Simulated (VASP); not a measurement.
Crystal: CuO.

```
Cu O
1.0
     2.83633    0.00000    0.00000
    -1.41816    2.45633    0.00000
     0.00000    0.00000    2.76811
Cu O
1 1
Direct
  0.00085 0.00353 0.00133
  0.66687 0.33190 0.50228
```

The cell comes from a database or a generator and needn't be the stable form of this composition.

The cell isn't the ideal one: atoms moved at random, drawn with an rms of 0.02 Å.

```yaml
Program: VASP 6.6.1
Task: relaxation of the atoms
Functional: r2SCAN
Potentials_or_basis: VASP PAW PBE potentials, release 64 (Cu, O)
Cutoff: 520 eV
k_mesh: 8 × 8 × 7
Occupations: gaussian, width 0.05 eV
Spin: no spin polarisation
```

At the start: pressure -7.1 GPa; volume 9.64 Å³/atom.

Q: Where does the relaxation end?

A: Over 47 steps the energy falls by 120.8 meV/atom; space group Cmmm (No. 65, to 0.05 Å).

The path:
```tsv
step	energy change (eV)	largest force (eV/Å)	pressure (GPa)
1	0.0000	0.0623	-7.05
3	-0.0025	0.1454	-7.10
5	-0.0288	0.3128	-6.51
7	0.0444	2.3840	6.79
9	-0.0608	0.9519	-2.40
11	-0.0614	0.8646	-2.67
13	-0.0616	0.8776	-2.83
15	-0.0622	0.9264	-2.36
17	-0.0623	0.9644	-2.18
19	-0.0640	0.9679	-2.25
21	-0.0717	0.9788	-1.94
23	-0.1036	1.0120	-1.40
25	-0.1979	0.8435	-0.28
27	-0.2276	0.4863	-0.82
29	-0.2375	0.1871	-1.43
31	-0.2395	0.0508	-1.44
33	-0.2399	0.0613	-1.40
35	-0.2404	0.0445	-1.34
37	-0.2411	0.0910	-1.17
39	-0.2412	0.0721	-1.28
41	-0.2415	0.0235	-1.32
43	-0.2415	0.0250	-1.19
45	-0.2416	0.0061	-1.24
47	-0.2416	0.0017	-1.25
```

Final structure:
```cif
data_structure
_symmetry_space_group_name_H-M 'P 1'
_symmetry_Int_Tables_number 1
_cell_length_a 2.8363
_cell_length_b 2.8363
_cell_length_c 2.7681
_cell_angle_alpha 90.000
_cell_angle_beta 90.000
_cell_angle_gamma 120.000
_cell_volume 19.29
loop_
_atom_site_label
_atom_site_type_symbol
_atom_site_fract_x
_atom_site_fract_y
_atom_site_fract_z
_atom_site_occupancy
Cu1 Cu 0.08356 0.16714 0.00172 1
O1 O 0.58416 0.16830 0.50188 1
```

Caveat: the PAW data sets were made with another functional, which shifts forces and pressure a little; an odd number of electrons without spin polarisation forces a metal; a magnetic or distorted state may lie lower; the run has no spin polarisation.

Timing: the r2SCAN relaxation behind this (2 atoms in its input) took 36 min of wall time on one MPI rank of Intel Xeon Platinum 8488C (Sapphire Rapids). The host was shared with other jobs.
